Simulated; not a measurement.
**Nb₂B₄Pt under compression: one row to predict**

The structure comes from a generated guess, relaxed at this level; another structure or a mixture of phases may lie lower.

Computed with DFT PBE, scalar-relativistic, plane waves, PAW. Settings of the last relaxation (7-atom cell): 420 eV, 12×12×4 k points, Gaussian smearing of 0.10 eV, no spin polarisation.

```cif
data_structure
_symmetry_space_group_name_H-M 'P-3m1'
_symmetry_Int_Tables_number 164
_cell_length_a 3.1227
_cell_length_b 3.1227
_cell_length_c 9.0629
_cell_angle_alpha 90.000
_cell_angle_beta 90.000
_cell_angle_gamma 120.000
_cell_volume 76.53
loop_
_atom_site_label
_atom_site_type_symbol
_atom_site_symmetry_multiplicity
_atom_site_Wyckoff_symbol
_atom_site_fract_x
_atom_site_fract_y
_atom_site_fract_z
_atom_site_occupancy
Nb1 Nb 2 c 0.00000 0.00000 0.17981 1
B1 B 2 d 0.33333 0.66667 0.35587 1
B2 B 2 d 0.66667 0.33333 0.00321 1
Pt1 Pt 1 b 0.00000 0.00000 0.50000 1
```

The cell was set to several volumes, with shape and atoms relaxed at each where symmetry leaves them free. Pressure is positive in compression, and energies count from the lowest row. No row has a gap on its mesh.

| row | V (Å³/atom) | P (GPa) | ΔE (meV/atom) |
| --- | --- | --- | --- |
| 1 | 9.621 | 42.44 | 155.6 |
| 2 | 9.949 | ? | ? |
| 3 | 10.277 | 17.91 | 34.7 |
| 4 | 10.605 | 8.25 | 8.2 |
| 5 | 10.933 | 0.01 | 0.0 |
| 6 | 11.261 | -7.04 | 7.4 |
| 7 | 11.589 | -13.07 | 28.2 |
| 8 | 12.026 | -19.76 | 73.4 |

Question: Find B = −V·ΔP/ΔV from rows 4 and 6 and from rows 1 and 3, and from the two its slope B′ and its value B0 at zero pressure.

Answer: Rows 4 and 6 give −(10.605 + 11.261)/2 × (-7.04 − (8.25))/(11.261 − 10.605) = 254.8 GPa at a mean pressure of 0.60 GPa. Rows 1 and 3 give −(9.621 + 10.277)/2 × (17.91 − (42.44))/(10.277 − 9.621) = 372.0 GPa at a mean pressure of 30.17 GPa. So B′ = (372.0 − 254.8)/(30.17 − (0.60)) = 3.96 and B0 = 254.8 − 3.96 × (0.60) = 252.4 GPa. A third-order Birch–Murnaghan fit to all the energies gives B0 = 253.8 GPa and B′ = 4.2.

Question: Estimate the pressure and energy of row 2.

Answer: From row 5, V0 = 10.933 × (1 + (0.01)/252.4) = 10.933 Å³/atom. Murnaghan's form P = (B0/B′)·[(V0/V)^B′ − 1] gives (252.4/3.96) × [(10.933/9.949)^3.96 − 1] = 28.86 GPa; the computed pressure is 29.21 GPa, so the estimate is off by -0.35 GPa. The work of compression from row 3, with the mean of the two pressures, gives ΔE = 34.7 + (28.86 + 17.91)/2 × (10.277 − 9.949)/160.2 × 1000 = 82.6 meV/atom (1 eV/Å³ = 160.2 GPa); the computed value is 82.6 meV/atom.

These runs have no spin–orbit coupling, which can matter for Pt. All volumes keep the k mesh of the relaxed cell. A later test with randomly moved atoms came back to the same energy, though modes that don't fit the test's cell weren't probed.

Wall times with 7 atoms in the input, where recorded: PBE cell relaxation (2 runs), 36 to 39 s each; PBE fixed-volume relaxation (7 runs), 39 to 51 s each. They ran on one thread of Arm Neoverse V1. Launch command: `dft run input.yaml --threads 1 --pin off --max-ram 2560MiB --backend cpu --events-out ev --progress --plain --runs-dir out`. Each time covers all that its run computed. The hosts were shared with other jobs. The program was a development build.
